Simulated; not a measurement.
**LaY3N4 (ordering on wurtzite): the band gap by level of theory**

All numbers come from an electronic-structure code. These are computed values for a non-magnetic cell that may be hypothetical; none is a measurement.

Structure: an ordered 8-atom cell of LaY3N4 on the wurtzite lattice (P3m1) (it has left that coordination), at its r2SCAN minimum. It is trigonal, P3m1 (No. 156); conventional cell a = 4.047 Å, c = 10.367 Å, 18.38 Å³ an atom. Y is surrounded by 4 N at 2.29–2.34 Å; Y is surrounded by 5 N at 2.34–2.61 Å; Y is surrounded by 5 N at 2.32–2.57 Å; La is surrounded by 4 N at 2.36–2.65 Å; N is surrounded by 5 Y at 2.29–2.61 Å; N is surrounded by 1 Y at 2.34 Å and 3 La at 2.36 Å; N is surrounded by 4 Y at 2.32–2.34 Å; N is surrounded by 4 Y at 2.34–2.57 Å and 1 La at 2.65 Å.

```yaml
crystal:
  lattice:
    - [4.04653, 0.00000, 0.00000]
    - [-2.02326, 3.50440, 0.00000]
    - [0.00000, 0.00000, 10.36725]
  atoms:
    - { symbol: Y, position: [0.33333, 0.66667, 0.99379] }
    - { symbol: Y, position: [0.33333, 0.66667, 0.46611] }
    - { symbol: Y, position: [0.66667, 0.33333, 0.22791] }
    - { symbol: La, position: [0.66667, 0.33333, 0.72484] }
    - { symbol: N, position: [0.33333, 0.66667, 0.21422] }
    - { symbol: N, position: [0.33333, 0.66667, 0.69145] }
    - { symbol: N, position: [0.66667, 0.33333, 0.45137] }
    - { symbol: N, position: [0.66667, 0.33333, 0.98030] }
```

Relaxed lattice by functional, symmetry kept:

| functional | k mesh | a (Å) | c (Å) | volume (Å³/atom) |
| --- | --- | --- | --- | --- |
| PBE | 6×6×2 | 4.045 | 10.451 | 18.51 |
| r2SCAN | 6×6×2 | 4.047 | 10.367 | 18.38 |

Band edges at fixed r2SCAN geometry:
```json
{"level": "PBE", "k mesh": "12×12×4", "gap (eV)": "1.63", "kind": "indirect", "edges": "H → K", "least direct gap (eV)": "1.77", "rough cost": "17 core-seconds"}
{"level": "PBE+SOC", "k mesh": "12×12×4", "gap (eV)": "1.46", "kind": "indirect", "edges": "H → K", "least direct gap (eV)": "1.63", "rough cost": "90 core-seconds"}
{"level": "r2SCAN", "k mesh": "12×12×4", "gap (eV)": "1.86", "kind": "indirect", "edges": "H → K", "least direct gap (eV)": "2.00", "rough cost": "23 core-seconds"}
{"level": "HSE06", "k mesh": "6×6×2", "gap (eV)": "2.46", "kind": "indirect", "edges": "H → K", "least direct gap (eV)": "2.62", "rough cost": "4 core-minutes"}
{"level": "PBE0", "k mesh": "6×6×2", "gap (eV)": "3.16", "kind": "indirect", "edges": "H → K", "least direct gap (eV)": "3.32", "rough cost": "4 core-minutes"}
```
PBE: smearing of 0.02 eV; the others have fixed occupations.
Wave cutoffs: 420 eV, 500 eV (r2SCAN).
Costs come from shared machines and give only the order; PBE's includes the band path. The runs had 4 threads of AMD EPYC 9R45 96-Core Processor (Zen 5), on a shared host.

The HSE06 gap is indirect, 2.46 eV (H to K), below the direct gap of 2.62 eV at K. Spin-orbit coupling changes the PBE gap by -0.17 eV, to 1.46 eV.

r2SCAN covers 28 % of the step from PBE to HSE06, while HSE06 needs about 10 times r2SCAN's cost (on a coarser mesh). For gaps to 0.1 eV, spin-orbit coupling (up to 0.17 eV here) has to be included. All these functionals give a gap of the same kind, indirect.

Only the levels marked +SOC include spin-orbit coupling.

The meshes of the hybrids are coarse, so their gaps aren't converged to the digits shown.
